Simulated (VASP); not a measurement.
# VASP 6.6.1 run: RbCl

INCAR

```
NBANDS = 15
LASPH = .TRUE.
ISIF = 2
GGA = PE
NSW = 0
IBRION = -1
NELM = 120
ENCUT = 520
EDIFF = 1E-7
PREC = Accurate
LWAVE = .FALSE.
ISMEAR = -1
LREAL = Auto
SIGMA = 0.02
LCHARG = .FALSE.
ISYM = 0
```

KPOINTS

```
KPOINTS created by Atomic Simulation Environment
0
Gamma
4 4 4
0 0 0
```

POSCAR

```
Rb Cl
 1.0000000000000000
     0.0000000000000000    3.3058128186000002    3.4711034595000001
     3.3058128186000002    0.0000000000000000    3.4711034595000001
     3.3058128186000002    3.3058128186000002    0.0000000000000000
 Rb  Cl
   1   1
Cartesian
  0.0000000000000000  0.0000000000000000  0.0000000000000000
  3.3058128185999998  3.3058128185999998  3.4711034594999997
```

The recommended PBE PAW datasets give the neutral cell 16 valence electrons.

Command

```
mpirun -np 1 vasp_std
```

Task: Predict the outcome of this run.

Result: It converged. Results: gap between bands v and c on the k mesh 4.78 eV; least direct gap on the k mesh 4.78 eV; pressure 0.0 GPa. Band v is the last that the valence electrons fill when counted band by band, and c is the next.

OSZICAR

```
N       E                     dE             d eps       ncg     rms          rms(c)
DAV:   1     0.852797028262E+02    0.85280E+02   -0.68567E+03  1080   0.921E+02
DAV:   2    -0.772913460087E+00   -0.86053E+02   -0.78280E+02  1528   0.169E+02
DAV:   3    -0.687436009217E+01   -0.61014E+01   -0.60705E+01  1451   0.464E+01
DAV:   4    -0.705261489971E+01   -0.17825E+00   -0.17822E+00  1646   0.749E+00
DAV:   5    -0.705369888450E+01   -0.10840E-02   -0.10840E-02  1486   0.623E-01    0.299E+00
DAV:   6    -0.667601504208E+01    0.37768E+00   -0.53451E-01  1423   0.344E+00    0.226E+00
DAV:   7    -0.665066783230E+01    0.25347E-01   -0.13257E-01  1472   0.184E+00    0.138E+00
DAV:   8    -0.666522855200E+01   -0.14561E-01   -0.18421E-02  1386   0.836E-01    0.191E-01
DAV:   9    -0.666639698066E+01   -0.11684E-02   -0.19087E-03  1514   0.223E-01    0.108E-01
DAV:  10    -0.666708449416E+01   -0.68751E-03   -0.60218E-04  1171   0.154E-01    0.173E-02
DAV:  11    -0.666710132241E+01   -0.16828E-04   -0.32929E-05  1409   0.349E-02    0.118E-02
DAV:  12    -0.666710853322E+01   -0.72108E-05   -0.15888E-05  1199   0.233E-02    0.433E-03
DAV:  13    -0.666710848923E+01    0.43995E-07   -0.27797E-07  1625   0.335E-03
   1 F= -.66671085E+01 E0= -.66671085E+01  d E =-.886340E-11
```

On sound settings PBE gives a gap of 4.78 eV on its mesh and a pressure of 0.0 GPa for the intended cell.

Time and hardware: the VASP run behind this (2 atoms in its input) took 44 s of wall time on one MPI rank of Intel Xeon Platinum 8488C. The host was shared, so the time is rough.
